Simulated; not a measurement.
**Mo started on a Si site in zincblende SiC, 64 atoms, charge 0**

All numbers come from an electronic-structure code (PAW, plane waves, no spin–orbit coupling) at the single k point (¼, ¼, ¼) without its symmetry partners. The atoms were relaxed with PBEsol in a fixed cell; other functionals are single points on those atoms unless said otherwise. The valence top and gap of the host come from its small cell on a dense mesh, with the band extrema sought between the mesh points, lined up by the mean potential, PBEsol gap 1.24 eV, r²SCAN gap 1.71 eV.

Cell: a = 8.714 Å, b = 8.714 Å, c = 8.714 Å, α = 90.00°, β = 90.00°, γ = 90.00°.

Nearest atoms after relaxation, from the placed atom (for vacancies from the middle of the vacant sites): C at 1.98 Å, C at 2.00 Å, C at 2.01 Å, C at 2.01 Å, Si at 3.08 Å, Si at 3.08 Å, Si at 3.09 Å, Si at 3.10 Å.

Chemical potentials μ are those of reference phases of the elements at zero temperature by the same functional (the usual solids, diamond for C, grey Sn, and the molecules H2, N2, O2, F2, Cl2, Br2 and S8).

```
functional  E(defect) − E(host) − Σ nμ + q·E_VBM (eV)  monopole (eV)  alignment (eV)  formation energy at E_F = VBM (eV)  moment (μB)            wall time, shared host
    PBEsol                                       4.56           0.00            0.00                                4.56  0 (no spin)  29 s on NVIDIA H100 (relaxation)
    r²SCAN                                       4.81           0.00            0.00                                4.81  0 (no spin)               11 s on NVIDIA H100
```

r²SCAN one-electron levels near the gap (the ten most localised at most), from the host's valence top:

```
level (eV)  spin  filling  atoms sharing it  element of the atom with most weight
     -0.26  both     2.00              45.8                                spread
     -0.26  both     2.00              45.9                                spread
      2.01  both     0.97               3.6                                    Mo
      2.01  both     1.03               3.7                                    Mo
```

The charge may sit partly in a band of the host, at the cell's one k point and not at the band edge; then the formation energy is too high and the charge correction doesn't apply as it stands.

The runs had no spin polarisation though PBEsol leaves holes or close levels at the Fermi level; a state of higher spin may be lower.

All elements are taken at their own reference at once; growth conditions shift these energies, within the limits that competing phases set.

One k point and a cell of this size can leave errors of several tenths of an eV in such numbers.
